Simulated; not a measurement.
Method: DFT PBE, scalar-relativistic, plane waves, PAW. All cells share a 420 eV cutoff and Γ-centred k meshes spaced at most about 0.3 Å⁻¹ (about 0.25 or finer for metals, 2π included). Spin is collinear in cells that carry moments; the others ran without spin or lost their moments.

Each guess is relaxed in cell and atoms at zero pressure, on a coarse mesh first where it starts far from rest and then on a converged one. The steps can't lower the symmetry of the start, but it can rise. Energies are static (0 K, no zero-point motion).

Two unrelaxed guesses for Ti4Pb:

A.

```cif
data_structure
_symmetry_space_group_name_H-M 'I-43m'
_symmetry_Int_Tables_number 217
_cell_length_a 5.9530
_cell_length_b 5.9530
_cell_length_c 5.9530
_cell_angle_alpha 90.000
_cell_angle_beta 90.000
_cell_angle_gamma 90.000
_cell_volume 210.97
loop_
_atom_site_label
_atom_site_type_symbol
_atom_site_symmetry_multiplicity
_atom_site_Wyckoff_symbol
_atom_site_fract_x
_atom_site_fract_y
_atom_site_fract_z
_atom_site_occupancy
Ti1 Ti 8 c 0.32875 0.67125 0.32875 1
Pb1 Pb 2 a 0.00000 0.00000 0.00000 1
```

B.

```cif
data_structure
_symmetry_space_group_name_H-M 'Pm-3m'
_symmetry_Int_Tables_number 221
_cell_length_a 4.5607
_cell_length_b 4.5607
_cell_length_c 4.5607
_cell_angle_alpha 90.000
_cell_angle_beta 90.000
_cell_angle_gamma 90.000
_cell_volume 94.86
loop_
_atom_site_label
_atom_site_type_symbol
_atom_site_symmetry_multiplicity
_atom_site_Wyckoff_symbol
_atom_site_fract_x
_atom_site_fract_y
_atom_site_fract_z
_atom_site_occupancy
Ti1 Ti 1 a 0.00000 0.00000 0.00000 1
Ti2 Ti 3 d 0.50000 0.00000 0.00000 1
Pb1 Pb 1 b 0.50000 0.50000 0.50000 1
```

**Question.** Do they relax into the same structure? If not, which is lower?

**Answer.** No. B ends lower, by 0.33 eV/atom. A: I-43m at 21.1 Å³/atom → Im-3m at 24.6 Å³/atom; B: Pm-3m at 19.0 Å³/atom → Pm-3m at 20.9 Å³/atom. Counting all near atoms (those within 1.25 times the shortest distance at each site; a plus sign parts nearer from farther groups; a slash parts the counts of unlike sites), the end of A has Ti 2+6, Pb 8 and the end of B has Ti 2/6, Pb 12+8. End of A. Conventional cell: a = 6.265 Å. Around Ti lie 2 Pb at 2.71 Å and 6 Ti at 3.13 Å; Pb has 8 Ti at 2.71 Å. End of B. Conventional cell: a = 4.707 Å. Ti on a site of symmetry m-3m has 6 Ti at 2.35 Å; Ti on a site of symmetry 4/mmm is surrounded by 2 Ti at 2.35 Å, 4 Pb at 3.33 Å and 8 Ti at 3.33 Å; around Pb lie 12 Ti at 3.33 Å.

Ends held by symmetry can be saddle points. Neither end is the lowest form computed: that has space group C2/m (No. 12) and lies 0.65 eV/atom below the better end. Even the lowest of the cells shown lies +0.73 eV/atom against the elements. Spin–orbit coupling, which can matter for Pb, is left out. Another magnetic order may lie lower. Some candidate types were left out of the draw beforehand, so a known form may be missing.
